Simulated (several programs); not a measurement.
# Many methods on one cell: BiB2Sb (ordering on zincblende)

BiB2Sb as one 4-atom ordering (R3m) on the zincblende lattice, relaxed with r2SCAN in the unnamed code, was computed with several methods. Space group R3m (No. 160), trigonal; conventional cell a = 3.793 Å, c = 18.605 Å, 19.32 Å³ an atom. Sb has 4 B at 2.26–2.31 Å; Bi has 4 B at 2.34–2.39 Å; B has 3 Sb at 2.31 Å and 1 Bi at 2.39 Å; B has 1 Sb at 2.26 Å and 3 Bi at 2.34 Å. Values at 0 K without nuclear motion; spin polarisation is off, and the phase may be a hypothetical one.

```xyz
4
Lattice="1.8967 1.0950 6.2018 -1.8967 1.0950 6.2018 0.0000 -2.1901 6.2018" Properties=species:S:1:pos:R:3 pbc="T T T"
Sb    0.0000    0.0000    0.0062
Bi    0.0000    0.0000    9.2973
B     0.0000    0.0000   11.6862
B     0.0000    0.0000    2.2670
```

Gaps and times are for a single point on this cell; volume and bulk modulus come from each method's own relaxation or energy curve at fixed shape, which is too stiff where a cell has free coordinates or axes. Times are rough, from shared hosts (Arm Neoverse V1; Arm Neoverse V2; Intel Xeon 6975P-C), and each method has its own mesh and cell size. A dagger marks a closed or tiny gap in a crystal that DFT finds insulating: a failure of the method or a wrong SCF state. A double dagger marks a value from a curve with shape and coordinates held. PM6 (MOPAC), PM7 (MOPAC), GFN1-xTB (tblite), GFN2-xTB (tblite) treat a cluster of cells at its zone centre, which samples few k points: where these miss a band edge, the gap comes out too large for that reason alone. Gaps from k meshes are read at a limited set of points (mesh, symmetry points, PBE's band edges), so each method's own least gap may be somewhat smaller. xTB and the PM methods were fitted mostly to molecules, and can miss a solid's gap by electronvolts. Minimal bases can be far off for gaps. Times of the plane-wave ladder aren't listed, since it ran on unlike processors and cards. GLLB-SC's gap includes the derivative discontinuity. G0W0 is at finite bands, cutoff and mesh. d marks a direct gap, i an indirect one (no mark: not told apart), a dash a value that wasn't computed or didn't pass its checks.

| method | kind | gap (eV) | own volume (Å³/atom) | bulk modulus (GPa) | atoms computed | processor time |
| --- | --- | --- | --- | --- | --- | --- |
| light PBE (260 eV and a coarse mesh) | light plane-wave | 0.52 i | – | – | 4 | 2.3 s |
| GFN1-xTB (tblite) | tight binding | 0.00† | 17.83‡ | 102‡ | cluster | – |
| GFN2-xTB (tblite) | tight binding | 2.23 | – | – | cluster | – |
| PBE/single zeta (GPAW) | small basis | 1.08 d | – | – | 4 | – |
| PBE | semilocal | 0.59 i | 19.61 | 86‡ | 4 | – |
| PM6 (MOPAC) | semi-empirical | 4.04 | – | – | cluster | – |
| PBE/SZV (CP2K) | small basis | 1.97 d | 20.07‡ | 88‡ | 4 | – |
| r2SCAN | semilocal | 0.70 i | 19.32 | 92‡ | 4 | – |
| PM7 (MOPAC) | semi-empirical | 4.95 | – | – | cluster | – |
| PBE+SOC | semilocal | 0.41 i | – | – | 4 | – |
| PBE/DZVP (CP2K) | small basis | 0.64 i | 19.88‡ | 84‡ | 4 | – |
| GLLB-SC (GPAW) | model potential | 0.86 | – | – | 4 | – |
| PBE0 | hybrid | 1.71 i | – | – | 4 | – |
| HSE06 | hybrid | 1.08 i | – | – | 4 | – |
| G0W0@r2SCAN (140 eV screening cutoff) | many-body | 0.98 | – | – | 4 | – |
| G0W0@HSE06 (140 eV screening cutoff) | many-body | 1.09 | – | – | 4 | – |
| G0W0@PBE (210 eV screening cutoff) | many-body | 0.91 | – | – | 4 | – |

Against HSE06 (1.08 eV) and with closed or daggered gaps left aside, the nearest gap at the points sampled is that of PBE/single zeta (GPAW) (0.00 eV) and the farthest that of PM7 (MOPAC) (+3.87 eV). HSE06 is only a yardstick of convenience, and nearness to it can be luck.

Volumes against r2SCAN's: PBE +1.5 %.

Only the rows marked +SOC include spin-orbit coupling.
